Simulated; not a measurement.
# Dielectric response of BaTiO3 (001), TiO2 faces films, part 3 of 6

How well do thin perovskite BaTiO3 (001), TiO2 faces films screen a perpendicular field?

Plane-wave DFT, PBEsol, built-in PAW.

So far. Step 8 (Relaxing in the field, 13 atoms, field -0.03 V/Å): The dipole is -0.0268 e·Å, and the gap on the mesh 0.939 eV. Step 9 (Response with the atoms relaxed, 13 atoms, units 2): The induced dipole is that of a conductor 10.10 Å thick.

**10. Relaxing the film, 18 atoms, units 3**

This step: plane-wave DFT, PBEsol, built-in PAW.

System of this step: BaTiO3 (001), TiO2 faces, 3 units. The cell holds 18 atoms: 4 Ti, 11 O and 3 Ba. Cell: a = 4.000 Å, b = 4.000 Å, c = 30.000 Å, α = 90.0°, β = 90.0°, γ = 90.0°. It derives from BaTiO3 (perovskite BaTiO3). Vacuum lies along c.

The next thickness, treated alike, so that differences show the interior and the faces cancel.

File input.yaml:

```yaml
crystal:
  lattice:
    - [4.0, 0.0, 0.0]
    - [0.0, 4.0, 0.0]
    - [0.0, 0.0, 30.0]
  atoms:
    - { symbol: Ti, position: [0.5, 0.5, 0.3] }
    - { symbol: O, position: [0.0, 0.5, 0.3] }
    - { symbol: O, position: [0.5, 0.0, 0.3] }
    - { symbol: Ba, position: [0.0, 0.0, 0.3666666667] }
    - { symbol: O, position: [0.5, 0.5, 0.3666666667] }
    - { symbol: Ti, position: [0.5, 0.5, 0.4333333333] }
    - { symbol: O, position: [0.0, 0.5, 0.4333333333] }
    - { symbol: O, position: [0.5, 0.0, 0.4333333333] }
    - { symbol: Ba, position: [0.0, 0.0, 0.5] }
    - { symbol: O, position: [0.5, 0.5, 0.5] }
    - { symbol: Ti, position: [0.5, 0.5, 0.5666666667] }
    - { symbol: O, position: [0.0, 0.5, 0.5666666667] }
    - { symbol: O, position: [0.5, 0.0, 0.5666666667] }
    - { symbol: Ba, position: [0.0, 0.0, 0.6333333333] }
    - { symbol: O, position: [0.5, 0.5, 0.6333333333] }
    - { symbol: Ti, position: [0.5, 0.5, 0.7] }
    - { symbol: O, position: [0.0, 0.5, 0.7] }
    - { symbol: O, position: [0.5, 0.0, 0.7] }
kpoints:
  mp_grid: { grid: [8, 8, 1] }
hamiltonian:
  xc: pbesol
scf:
  occupations: { method: fixed }
  convergence: { dr2_threshold: 1.0e-09 }
efield:
  axis: 3
  dipole_correction: true
  ramp_position: 0.97
  ramp_width: 0.06
relax:
  f_tol: 0.003
  max_steps: 100
output:
  write_potential: true
  write_density: true
  volumetric_format: npy
```

Run with:

```console
dft run input.yaml --threads 16 --pin off --max-ram 32768MiB --backend cpu --events-out ev --progress --plain --runs-dir out
```

Numbers of over 12 decimals in the logs are rounded to 6 here.

The log of the run:

```text
[...]
Crystal: 18 atoms, lattice volume = 480.000 Å³
Basis set: ecut = 420 eV, 9405 PW (Γ), exchange–correlation on 54×54×432 points (8 copies of the dense FFT grid, shifted against one another)
Bands: 90, of which v1, the nominal top of the filled ones, is band 72 counted from 1 (71 counted from 0)
Symmetry: 8 space group operations
k-points: 15 of 64
[...]
- { symbol: O, position: [0.5, 0.5, 0.500000] }
    - { symbol: Ti, position: [0.5, 0.5, 0.565096] }
    - { symbol: O, position: [0, 0.5, 0.565592] }
    - { symbol: O, position: [0.5, 0.0, 0.565592] }
    - { symbol: Ba, position: [0, 0.0, 0.635080] }
    - { symbol: O, position: [0.5, 0.5, 0.631895] }
    - { symbol: Ti, position: [0.5, 0.5, 0.693418] }
    - { symbol: O, position: [0, 0.5, 0.696807] }
    - { symbol: O, position: [0.5, 0.0, 0.696807] }
[key lines of the parts left out:]
SCF converged after 7 iterations
Free energy (F): -33679.696027 eV
Fermi energy:    1.993289 eV
Dipole field:    D = 0.000000 V/Å  (p = 0.000000 e·Å, saw-weighted, corrected)
Work function:   Φ+ = 5.5760 eV   Φ− = 5.5761 eV
```

Elapsed: 41 s, on 16 threads of Arm Neoverse V2, shared host; peak memory 3.2 GiB.

Step by step:

```csv
step,energy less that of the first step (eV),largest force component (eV/Å)
1,0.0000,2.5401
2,-0.1929,2.2091
3,0.1860,4.9097
4,-0.4713,0.2108
5,-0.4852,0.0707
6,-0.4860,0.0043
7,-0.4860,0.0005
```

Relaxation step 3 was tried and not accepted.

Forces are held to the 8 operations that the run works with; a distortion that breaks them can't arise in this run.

The atoms that moved most (Å):

```
atom     dx     dy      dz  length
 Ti1  0.000  0.000   0.197   0.197
Ti16  0.000  0.000  -0.197   0.197
  O3  0.000  0.000   0.096   0.096
  O2  0.000  0.000   0.096   0.096
 O18  0.000  0.000  -0.096   0.096
 O17  0.000  0.000  -0.096   0.096
Ba14  0.000  0.000   0.052   0.052
 Ba4  0.000  0.000  -0.052   0.052
```

The relaxation took 7 steps and lowered the energy by 0.49 eV; the largest force on the free atoms ends at 5.0e-4 eV/Å.

The gap is 0.83 eV, with the valence edge 5.58 eV and the conduction edge 4.74 eV under the upper vacuum level.

**11. The relaxed film, single point, 18 atoms, units 3**

The next thickness, treated alike, so that differences show the interior and the faces cancel.

File input.yaml:

```yaml
crystal:
  lattice:
    - [4.0, 0.0, 0.0]
    - [0.0, 4.0, 0.0]
    - [0.0, 0.0, 30.0]
  atoms:
    - { symbol: Ti, position: [0.5, 0.5, 0.3065819585] }
    - { symbol: O, position: [0.0, 0.5, 0.3031928224] }
    - { symbol: O, position: [0.5, 0.0, 0.3031928224] }
    - { symbol: Ba, position: [0.0, 0.0, 0.3649197827] }
    - { symbol: O, position: [0.5, 0.5, 0.3681051073] }
    - { symbol: Ti, position: [0.5, 0.5, 0.4349037775] }
    - { symbol: O, position: [0.0, 0.5, 0.4344082734] }
    - { symbol: O, position: [0.5, 0.0, 0.4344082734] }
    - { symbol: Ba, position: [0.0, 0.0, 0.4999999998] }
    - { symbol: O, position: [0.5, 0.5, 0.4999999994] }
    - { symbol: Ti, position: [0.5, 0.5, 0.5650962212] }
    - { symbol: O, position: [0.0, 0.5, 0.5655917256] }
    - { symbol: O, position: [0.5, 0.0, 0.5655917256] }
    - { symbol: Ba, position: [0.0, 0.0, 0.6350802174] }
    - { symbol: O, position: [0.5, 0.5, 0.6318948935] }
    - { symbol: Ti, position: [0.5, 0.5, 0.6934180416] }
    - { symbol: O, position: [0.0, 0.5, 0.6968071792] }
    - { symbol: O, position: [0.5, 0.0, 0.6968071792] }
kpoints:
  mp_grid: { grid: [8, 8, 1] }
hamiltonian:
  xc: pbesol
scf:
  occupations: { method: fixed }
  convergence: { dr2_threshold: 1.0e-09 }
efield:
  axis: 3
  dipole_correction: true
  ramp_position: 0.97
  ramp_width: 0.06
output:
  eigenvalues: true
  write_potential: true
  write_density: true
  volumetric_format: npy
  elf: true
```

The log of the run:

```text
[...]
Crystal: 18 atoms, lattice volume = 480.000 Å³
Basis set: ecut = 420 eV, 9405 PW (Γ)
Bands: 90, of which v1, the nominal top of the filled ones, is band 72 counted from 1 (71 counted from 0)
Symmetry: 8 space group operations
k-points: 15 of 64
[...]
k-point 0: bands = [... 68 lower, 1.3716, 1.3716, 1.3788, 1.3788, 2.8260, 2.9072, 2.9195, 2.9195, ... 14 higher]
  k-point 1: bands = [... 68 lower, 1.1444, 1.1447, 1.1527, 1.1598, 2.9275, 3.1446, 3.2058, 3.2104, ... 14 higher]
  k-point 2: bands = [... 68 lower, 0.7253, 0.7420, 0.9260, 0.9423, 2.9622, 3.6377, 3.8107, 3.8118, ... 14 higher]
  k-point 14: bands = [... 68 lower, 1.0789, 1.1093, 1.9931, 1.9933, 4.6279, 4.6279, 4.9492, 4.9492, ... 14 higher]
[key lines of the parts left out:]
SCF converged after 14 iterations
Free energy (F): -33679.697080 eV
Fermi energy:    1.993301 eV
Dipole field:    D = -0.000000 V/Å  (p = -0.000001 e·Å, saw-weighted, corrected)
Work function:   Φ+ = 5.5761 eV   Φ− = 5.5761 eV
```

Elapsed: 9.1 s, on 16 threads; peak memory 2.9 GiB.

The gap is 0.83 eV, with the valence edge 5.58 eV and the conduction edge 4.74 eV under the upper vacuum level.

**12. Atoms held, 18 atoms, units 3, field 0.05 V/Å**

input.yaml: that of step 11 with these lines changed.

```diff
@@ -30,3 +30,3 @@
   occupations: { method: fixed }
-  convergence: { dr2_threshold: 1.0e-09 }
+  convergence: { dr2_threshold: 1.0e-10 }
 efield:
@@ -36,4 +36,4 @@
   ramp_width: 0.06
+  amplitude: 0.05
 output:
-  eigenvalues: true
   write_potential: true
@@ -41,2 +41 @@
   volumetric_format: npy
-  elf: true
```

The log of the run:

```text
[...]
Crystal: 18 atoms, lattice volume = 480.000 Å³
Basis set: ecut = 420 eV, 9405 PW (Γ)
Bands: 90, of which v1, the nominal top of the filled ones, is band 72 counted from 1 (71 counted from 0)
Symmetry: 8 space group operations
k-points: 15 of 64
[...]
k-point 0: bands = [... 68 lower, 1.3310, 1.3310, 1.4192, 1.4192, 2.8235, 2.9096, 2.9188, 2.9188, ... 14 higher]
  k-point 1: bands = [... 68 lower, 1.1046, 1.1079, 1.1923, 1.1964, 2.9268, 3.1415, 3.2049, 3.2134, ... 14 higher]
  k-point 2: bands = [... 68 lower, 0.6899, 0.7774, 0.8911, 0.9772, 2.9615, 3.6374, 3.8044, 3.8095, ... 14 higher]
  k-point 14: bands = [... 68 lower, 1.0730, 1.1150, 1.9484, 2.0378, 4.6269, 4.6269, 4.9493, 4.9493, ... 14 higher]
[key lines of the parts left out:]
SCF converged after 18 iterations
Free energy (F): -33679.698399 eV
Fermi energy:    2.037790 eV
Dipole field:    D = 0.019886 V/Å  (p = 0.052749 e·Å, saw-weighted, corrected)
```

Run time: 11 s. Hardware: 16 threads; peak memory 2.9 GiB; 2.7 min of CPU time.

The dipole is 0.0527 e·Å, and the gap on the mesh 0.786 eV.

**13. Single point, 18 atoms, units 3, field -0.05 V/Å**

input.yaml: that of step 12 with these lines changed.

```diff
@@ -36,3 +36,3 @@
   ramp_width: 0.06
-  amplitude: 0.05
+  amplitude: -0.05
 output:
```

The log of the run:

```text
[...]
Crystal: 18 atoms, lattice volume = 480.000 Å³
Basis set: ecut = 420 eV, 9405 PW (Γ)
Bands: 90, of which v1, the nominal top of the filled ones, is band 72 counted from 1 (71 counted from 0)
Symmetry: 8 space group operations
k-points: 15 of 64
[...]
k-point 0: bands = [... 68 lower, 1.3310, 1.3310, 1.4192, 1.4192, 2.8235, 2.9096, 2.9188, 2.9188, ... 14 higher]
  k-point 1: bands = [... 68 lower, 1.1046, 1.1079, 1.1923, 1.1964, 2.9268, 3.1415, 3.2049, 3.2134, ... 14 higher]
  k-point 2: bands = [... 68 lower, 0.6899, 0.7774, 0.8911, 0.9772, 2.9615, 3.6374, 3.8044, 3.8095, ... 14 higher]
  k-point 14: bands = [... 68 lower, 1.0730, 1.1150, 1.9484, 2.0378, 4.6269, 4.6269, 4.9493, 4.9493, ... 14 higher]
[key lines of the parts left out:]
SCF converged after 18 iterations
Free energy (F): -33679.698399 eV
Fermi energy:    2.037790 eV
Dipole field:    D = -0.019886 V/Å  (p = -0.052749 e·Å, saw-weighted, corrected)
```

The job ended after 11 s (16 threads; peak memory 2.9 GiB; 2.7 min of CPU time).

The dipole is -0.0527 e·Å, and the gap on the mesh 0.786 eV.

**14. Response with the atoms held, 18 atoms, units 3**

This step: plane-wave DFT, PBEsol, built-in PAW; response to a field along the normal, atoms held.

Local field over the applied field, running mean. From the potentials at -0.05 and 0.05 V/Å; running mean over 4.0 Å, taken twice. Local field over applied field against z:

z (Å), local field over applied field and a bar from the least value:
```
        5      0.963 ##############################
        6      0.882 ###########################
        7      0.748 ######################
        8      0.569 ###############
        9      0.391 #########
       10      0.260 ####
       11      0.185 #
       12      0.158 
       13      0.155 
       14      0.154 
       15      0.153 
       16      0.154 
       17      0.155 
       18      0.158 
       19      0.185 #
       20      0.260 ####
       21      0.391 #########
       22      0.569 ###############
       23      0.748 ######################
       24      0.882 ###########################
       25      0.963 ##############################
```

The induced dipole is that of a conductor 11.93 Å thick.

**15. Relaxation, 23 atoms, units 4**

This step: plane-wave DFT, PBEsol, built-in PAW.

System of this step: BaTiO3 (001), TiO2 faces, 4 units. The cell holds 23 atoms: 5 Ti, 14 O and 4 Ba. Cell: a = 4.000 Å, b = 4.000 Å, c = 34.000 Å, α = 90.0°, β = 90.0°, γ = 90.0°. It derives from BaTiO3 (perovskite BaTiO3). Vacuum lies along c.

The next thickness, treated alike, so that differences show the interior and the faces cancel.

File input.yaml:

```yaml
crystal:
  lattice:
    - [4.0, 0.0, 0.0]
    - [0.0, 4.0, 0.0]
    - [0.0, 0.0, 34.0]
  atoms:
    - { symbol: Ti, position: [0.5, 0.5, 0.2647058824] }
    - { symbol: O, position: [0.0, 0.5, 0.2647058824] }
    - { symbol: O, position: [0.5, 0.0, 0.2647058824] }
    - { symbol: Ba, position: [0.0, 0.0, 0.3235294118] }
    - { symbol: O, position: [0.5, 0.5, 0.3235294118] }
    - { symbol: Ti, position: [0.5, 0.5, 0.3823529412] }
    - { symbol: O, position: [0.0, 0.5, 0.3823529412] }
    - { symbol: O, position: [0.5, 0.0, 0.3823529412] }
    - { symbol: Ba, position: [0.0, 0.0, 0.4411764706] }
    - { symbol: O, position: [0.5, 0.5, 0.4411764706] }
    - { symbol: Ti, position: [0.5, 0.5, 0.5] }
    - { symbol: O, position: [0.0, 0.5, 0.5] }
    - { symbol: O, position: [0.5, 0.0, 0.5] }
    - { symbol: Ba, position: [0.0, 0.0, 0.5588235294] }
    - { symbol: O, position: [0.5, 0.5, 0.5588235294] }
    - { symbol: Ti, position: [0.5, 0.5, 0.6176470588] }
    - { symbol: O, position: [0.0, 0.5, 0.6176470588] }
    - { symbol: O, position: [0.5, 0.0, 0.6176470588] }
    - { symbol: Ba, position: [0.0, 0.0, 0.6764705882] }
    - { symbol: O, position: [0.5, 0.5, 0.6764705882] }
    - { symbol: Ti, position: [0.5, 0.5, 0.7352941176] }
    - { symbol: O, position: [0.0, 0.5, 0.7352941176] }
    - { symbol: O, position: [0.5, 0.0, 0.7352941176] }
kpoints:
  mp_grid: { grid: [8, 8, 1] }
hamiltonian:
  xc: pbesol
scf:
  occupations: { method: fixed }
  convergence: { dr2_threshold: 1.0e-09 }
efield:
  axis: 3
  dipole_correction: true
  ramp_position: 0.97
  ramp_width: 0.06
relax:
  f_tol: 0.003
  max_steps: 100
output:
  write_potential: true
  write_density: true
  volumetric_format: npy
```

The log of the run:

```text
[...]
Crystal: 23 atoms, lattice volume = 544.000 Å³
Basis set: ecut = 420 eV, 10633 PW (Γ), exchange–correlation on 54×54×480 points (8 copies of the dense FFT grid, shifted against one another)
Bands: 115, of which v1, the nominal top of the filled ones, is band 92 counted from 1 (91 counted from 0)
Symmetry: 8 space group operations
k-points: 15 of 64
[...]
- { symbol: O, position: [0.5, 0.5, 0.558108] }
    - { symbol: Ti, position: [0.5, 0.5, 0.615398] }
    - { symbol: O, position: [0, 0.5, 0.615921] }
    - { symbol: O, position: [0.5, 0.0, 0.615921] }
    - { symbol: Ba, position: [0, 0.0, 0.677358] }
    - { symbol: O, position: [0.5, 0.5, 0.674471] }
    - { symbol: Ti, position: [0.5, 0.5, 0.728738] }
    - { symbol: O, position: [0, 0.5, 0.731748] }
    - { symbol: O, position: [0.5, 0.0, 0.731748] }
[key lines of the parts left out:]
SCF converged after 9 iterations
Free energy (F): -43707.157122 eV
Fermi energy:    3.080492 eV
Dipole field:    D = 0.000000 V/Å  (p = 0.000001 e·Å, saw-weighted, corrected)
Work function:   Φ+ = 5.5833 eV   Φ− = 5.5833 eV
```

Wall time 68 s (16 threads); peak memory 4.3 GiB; 18 min of CPU time.

Step by step:

```
step  energy less that of the first step (eV)  largest force component (eV/Å)
   1                                   0.0000                          2.5397
   2                                  -0.1846                          2.2581
   3                                   0.1403                          4.7577
   4                                  -0.4788                          0.2185
   5                                  -0.5001                          0.0783
   6                                  -0.5017                          0.0070
   7                                  -0.5018                          0.0014
```

Relaxation step 3 was tried and not accepted.

The run keeps the 8 symmetry operations that it works with, so distortions that break them were not tested.

The atoms that moved most (Å):

```
atom     dx     dy      dz  length
 Ti1  0.000  0.000   0.223   0.223
Ti21  0.000  0.000  -0.223   0.223
 O22  0.000  0.000  -0.121   0.121
 O23  0.000  0.000  -0.121   0.121
  O3  0.000  0.000   0.121   0.121
  O2  0.000  0.000   0.121   0.121
 Ti6  0.000  0.000   0.076   0.076
Ti16  0.000  0.000  -0.076   0.076
```

The relaxation took 7 steps and lowered the energy by 0.50 eV; the largest force on the free atoms ends at 0.0014 eV/Å.

The gap is 0.74 eV, with the valence edge 5.58 eV and the conduction edge 4.84 eV under the upper vacuum level.

**16. The relaxed film, single point, 23 atoms, units 4**

The next thickness, treated alike, so that differences show the interior and the faces cancel.

File input.yaml:

```yaml
crystal:
  lattice:
    - [4.0, 0.0, 0.0]
    - [0.0, 4.0, 0.0]
    - [0.0, 0.0, 34.0]
  atoms:
    - { symbol: Ti, position: [0.5, 0.5, 0.2712619143] }
    - { symbol: O, position: [0.0, 0.5, 0.2682522984] }
    - { symbol: O, position: [0.5, 0.0, 0.2682522984] }
    - { symbol: Ba, position: [0.0, 0.0, 0.3226416789] }
    - { symbol: O, position: [0.5, 0.5, 0.3255288673] }
    - { symbol: Ti, position: [0.5, 0.5, 0.3846020987] }
    - { symbol: O, position: [0.0, 0.5, 0.3840789705] }
    - { symbol: O, position: [0.5, 0.0, 0.3840789705] }
    - { symbol: Ba, position: [0.0, 0.0, 0.441475494] }
    - { symbol: O, position: [0.5, 0.5, 0.441892165] }
    - { symbol: Ti, position: [0.5, 0.5, 0.5000000005] }
    - { symbol: O, position: [0.0, 0.5, 0.5000000005] }
    - { symbol: O, position: [0.5, 0.0, 0.5000000005] }
    - { symbol: Ba, position: [0.0, 0.0, 0.5585245058] }
    - { symbol: O, position: [0.5, 0.5, 0.5581078359] }
    - { symbol: Ti, position: [0.5, 0.5, 0.6153979028] }
    - { symbol: O, position: [0.0, 0.5, 0.6159210295] }
    - { symbol: O, position: [0.5, 0.0, 0.6159210295] }
    - { symbol: Ba, position: [0.0, 0.0, 0.6773583167] }
    - { symbol: O, position: [0.5, 0.5, 0.6744711336] }
    - { symbol: Ti, position: [0.5, 0.5, 0.7287380865] }
    - { symbol: O, position: [0.0, 0.5, 0.7317477011] }
    - { symbol: O, position: [0.5, 0.0, 0.7317477011] }
kpoints:
  mp_grid: { grid: [8, 8, 1] }
hamiltonian:
  xc: pbesol
scf:
  occupations: { method: fixed }
  convergence: { dr2_threshold: 1.0e-09 }
efield:
  axis: 3
  dipole_correction: true
  ramp_position: 0.97
  ramp_width: 0.06
output:
  eigenvalues: true
  write_potential: true
  write_density: true
  volumetric_format: npy
```

The log of the run:

```text
[...]
Crystal: 23 atoms, lattice volume = 544.000 Å³
Basis set: ecut = 420 eV, 10633 PW (Γ)
Bands: 115, of which v1, the nominal top of the filled ones, is band 92 counted from 1 (91 counted from 0)
Symmetry: 8 space group operations
k-points: 15 of 64
[...]
k-point 0: bands = [... 88 lower, 2.4629, 2.4629, 2.4641, 2.4641, 3.8192, 3.9254, 3.9254, 3.9384, ... 19 higher]
  k-point 1: bands = [... 88 lower, 2.2364, 2.2379, 2.2390, 2.2428, 3.9364, 4.1330, 4.2187, 4.2492, ... 19 higher]
  k-point 2: bands = [... 88 lower, 1.8202, 1.8257, 2.0217, 2.0241, 3.9748, 4.4635, 4.7884, 4.8300, ... 19 higher]
  k-point 14: bands = [... 88 lower, 2.1480, 2.1509, 3.0804, 3.0805, 5.6490, 5.6490, 5.8792, 5.8792, ... 19 higher]
[key lines of the parts left out:]
SCF converged after 14 iterations
Free energy (F): -43707.158074 eV
Fermi energy:    3.080541 eV
Dipole field:    D = 0.000000 V/Å  (p = 0.000001 e·Å, saw-weighted, corrected)
Work function:   Φ+ = 5.5832 eV   Φ− = 5.5832 eV
```

It took 15 s on 16 threads; peak memory 4 GiB.

The gap is 0.74 eV, with the valence edge 5.58 eV and the conduction edge 4.84 eV under the upper vacuum level.

**17. Atoms held, 23 atoms, units 4, field 0.05 V/Å**

input.yaml: that of step 16 with these lines changed.

```diff
@@ -35,3 +35,3 @@
   occupations: { method: fixed }
-  convergence: { dr2_threshold: 1.0e-09 }
+  convergence: { dr2_threshold: 1.0e-10 }
 efield:
@@ -41,4 +41,4 @@
   ramp_width: 0.06
+  amplitude: 0.05
 output:
-  eigenvalues: true
   write_potential: true
```

The log of the run:

```text
[...]
Crystal: 23 atoms, lattice volume = 544.000 Å³
Basis set: ecut = 420 eV, 10633 PW (Γ)
Bands: 115, of which v1, the nominal top of the filled ones, is band 92 counted from 1 (91 counted from 0)
Symmetry: 8 space group operations
k-points: 15 of 64
[...]
k-point 0: bands = [... 88 lower, 2.4048, 2.4048, 2.5220, 2.5220, 3.8179, 3.9233, 3.9240, 3.9240, ... 19 higher]
  k-point 1: bands = [... 88 lower, 2.1788, 2.1825, 2.2955, 2.2991, 3.9350, 4.1320, 4.2168, 4.2303, ... 19 higher]
  k-point 2: bands = [... 88 lower, 1.7711, 1.8806, 1.9658, 2.0799, 3.9733, 4.4635, 4.7880, 4.8275, ... 19 higher]
  k-point 14: bands = [... 88 lower, 2.1205, 2.1783, 3.0211, 3.1397, 5.6469, 5.6469, 5.8787, 5.8787, ... 19 higher]
[key lines of the parts left out:]
SCF converged after 18 iterations
Free energy (F): -43707.159765 eV
Fermi energy:    3.139732 eV
Dipole field:    D = 0.022492 V/Å  (p = 0.067619 e·Å, saw-weighted, corrected)
```

It took 17 s on 16 threads; peak memory 4 GiB.

The dipole is 0.0676 e·Å, and the gap on the mesh 0.678 eV.

[end of part 3 of 6]

[Logs are printed without paths, hosts, clocks, repeated set-up lines and the standing remarks that a program may print on its own settings, such as how far it seeks lower states.]

[Hosts, paths, dates, database ids (printed as entryN), source tags and the programs' standing remarks are cut or masked in the printed files.]

[Maps of the electrostatic potential energy from the program leave out the sawtooth potential of an applied field or a dipole correction, so their vacuum need not be flat; planar profiles and work functions include it.]
